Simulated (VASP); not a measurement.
NC3H9, in a box:

```
CELL_PARAMETERS angstrom
14.16258 0.00000 0.00000
0.00000 14.66258 0.00000
0.00000 0.00000 15.16258
ATOMIC_POSITIONS crystal
N 0.52605 0.49467 0.48223
C 0.53569 0.44811 0.56633
C 0.53029 0.59307 0.49276
C 0.44077 0.46679 0.43632
H 0.60268 0.46765 0.59784
H 0.47719 0.46451 0.61296
H 0.53617 0.37385 0.55591
H 0.59728 0.61244 0.52436
H 0.47138 0.62025 0.53392
H 0.52678 0.62631 0.42779
H 0.44139 0.39251 0.42607
H 0.43738 0.50019 0.37142
H 0.37522 0.48458 0.47328
```

Base run:

- Program: VASP 6.6.1
- Functional: PBE
- Potentials or basis: VASP PAW PBE potentials, release 64 (N, C, H)
- Cutoff: 400 eV
- k mesh: 1 × 1 × 1
- Occupations: gaussian, width 0.01 eV
- Spin: no spin polarisation

Its results: gap between the frontier levels 4.21 eV; largest force 0.086 eV/Å.

The run is repeated on the same cell with these changes: functional from PBE to RPBE. What comes out?

Gap between the frontier levels 4.12 eV; largest force 0.300 eV/Å.

Caveats: the PAW data sets were made with another functional, which shifts forces and pressure a little (some runs).

A k mesh can miss the band edges.

Not every run made on this cell is shown here.

Wall times with 13 atoms in the input: RPBE single point, 2.3 min; PBE single point, 2.4 min. They ran on one MPI rank of Intel Xeon 6975P-C (Granite Rapids). Launch command: `mpirun -np 1 vasp_gam > vasp.out`. This isn't a like-for-like benchmark. The hosts were shared with other jobs, which can slow a run.
